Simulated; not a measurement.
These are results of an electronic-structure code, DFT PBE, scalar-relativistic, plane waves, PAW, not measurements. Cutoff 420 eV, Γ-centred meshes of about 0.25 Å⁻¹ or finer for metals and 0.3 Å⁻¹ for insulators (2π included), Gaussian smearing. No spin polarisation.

All energies are static (0 K, no zero-point motion).

Compare these two cells of RbIn3Cl4, each relaxed at this level.

A.

```
Rb In Cl
1.0
     4.47703    0.00000    0.00000
    -2.23852    3.87722    0.00000
     0.00000    0.00000   15.94831
Rb In Cl
1 3 4
Direct
  0.00000 0.00000 0.00000
  0.00000 0.00000 0.50000
  0.66667 0.33333 0.25336
  0.66667 0.33333 0.74664
  0.33333 0.66667 0.12892
  0.33333 0.66667 0.62324
  0.33333 0.66667 0.37676
  0.33333 0.66667 0.87108
```

B.

```
Rb In Cl
1.0
     4.26029   -8.50190    0.00000
     4.26029    8.50190    0.00000
     0.00000    0.00000    4.34317
Rb In Cl
1 3 4
Direct
  0.00000 0.00000 0.50000
  0.23705 0.76295 0.00000
  0.76295 0.23705 0.00000
  0.50000 0.50000 0.00000
  0.33935 0.10905 0.00000
  0.89095 0.66065 0.00000
  0.10905 0.33935 0.00000
  0.66065 0.89095 0.00000
```

Problem. Which is lower in energy, and by how much?

Solution. A is lower, by 53 meV/atom. A has space group P-6m2 (No. 187), 34.6 Å³/atom and a gap of 2.14 eV on its mesh; B has space group Cmmm (No. 65), 39.3 Å³/atom and a gap of 1.11 eV. Counting Cl atoms around In and Rb (those within 1.25 times the shortest such distance or 1.15 times the sum of covalent radii; a plus sign parts nearer from farther groups; the shortest distance is added where it is long for a bond; a slash parts the counts of unlike sites), A has Rb 6, In 6 from 3.2 Å and B has Rb 8, In 2+2/4 from 3.1 Å. In A, Rb has 6 Cl at 3.30 Å; In on a site of symmetry -6m2 is surrounded by 6 Cl at 3.25 Å; Cl on its first site is surrounded by 3 In at 3.26 Å and 3 Rb at 3.30 Å; 2 more sites not described. In B, Rb is surrounded by 8 Cl at 3.49 Å; In on a site of symmetry m2m has 2 Cl at 2.82 Å and 2 Cl at 3.44 Å; Cl has 1 In at 2.82 Å, 1 In at 3.06 Å, 1 In at 3.44 Å and 2 Rb at 3.49 Å; 1 more site not described. Both come from trial cells of a structure search, whose lowest cell (I4/mmm, 34.6 Å³/atom) lies 28 meV/atom below the lower of the two.

Weakly bound directions are ill-defined at this level, which has no dispersion term (Cmmm), and this can change margins and order among such cells. Kohn–Sham gaps at this level usually fall short of measured ones. Cells relaxed within their symmetry can be saddle points. Some candidate types were left out of the draw beforehand, so a known form may be missing.

Run times: 3 of the runs behind this (PBE cell relaxation; inputs of 8 atoms) needed 59 s to 1.9 min of wall time each, on one thread of Arm Neoverse V1. Launch command: `dft run input.yaml --threads 1 --pin off --max-ram 2560MiB --backend cpu --events-out ev --progress --plain --runs-dir out`. The hosts were shared, and the program was a development build.
